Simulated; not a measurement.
The calculation used DFT PBE, scalar-relativistic, plane waves, PAW. Settings: cutoff 420 eV, Γ-centred meshes spaced at most about 0.3 Å⁻¹, and about 0.25 Å⁻¹ or finer for metals (2π included), Gaussian smearing. No spin polarisation.

Temperature and zero-point effects are left out.

Compare these two cells of CaLuH₅, each relaxed at this level.

1.

```xyz
7
Lattice="3.3722 0.0000 0.0000 0.0000 3.3722 0.0000 0.0000 0.0000 6.3162" Properties=species:S:1:pos:R:3 pbc="T T T"
Ca    0.0000    0.0000    3.1581
Lu    0.0000    0.0000    0.0000
H     0.0000    1.6861    1.5760
H     0.0000    1.6861    4.7402
H     1.6861    0.0000    1.5760
H     1.6861    0.0000    4.7402
H     1.6861    1.6861    0.0000
```

2.

```xyz
7
Lattice="3.4365 0.0000 0.0000 0.0000 3.4365 0.0000 0.0000 0.0000 6.6785" Properties=species:S:1:pos:R:3 pbc="T T T"
Ca    0.0000    0.0000    0.0000
Lu    0.0000    0.0000    3.3393
H     0.0000    1.7183    2.0380
H     0.0000    1.7183    4.6405
H     1.7183    0.0000    2.0380
H     1.7183    0.0000    4.6405
H     1.7183    1.7183    0.0000
```

**Question.** Which arrangement of the elements on these sites is preferred, and by what margin?

**Answer.** Cell 1 is lower, by 10 meV/atom. The two share one framework of sites and differ in which element sits where. Cell 1 has space group P4/mmm (No. 123), 10.3 Å³/atom and no gap on its mesh; cell 2 has space group P4/mmm (No. 123), 11.3 Å³/atom and no gap. Counting H atoms around Ca and Lu (those within 1.25 times the shortest such distance or 1.15 times the sum of covalent radii; a plus sign parts nearer from farther groups), cell 1 has Ca 8, Lu 12 and cell 2 has Ca 4+8, Lu 8. The denser one is the lower, and pressure would at first widen the difference. In cell 1, Ca has 8 H at 2.31 Å and 2 Lu at 3.16 Å; around Lu lie 12 H at 2.31–2.38 Å and 2 Ca at 3.16 Å; around H on a site of symmetry 2mm lie 2 Lu at 2.31 Å, 6 H at 2.31–2.38 Å and 2 Ca at 2.31 Å; 1 more site not described. In cell 2, around Ca lie 4 H at 2.43 Å, 8 H at 2.67 Å and 2 Lu at 3.34 Å; Lu has 8 H at 2.16 Å and 2 Ca at 3.34 Å; H on a site of symmetry 2mm is surrounded by 2 Lu at 2.16 Å, 4 H at 2.43 Å, 3 H at 2.60–2.67 Å and 2 Ca at 2.67 Å; 1 more site not described. Both come from invented guesses.

The k mesh leaves some 4 meV/atom of noise in the energy of each metallic cell. With hydrogen, zero-point motion can shift such differences by 10 meV/atom or more.
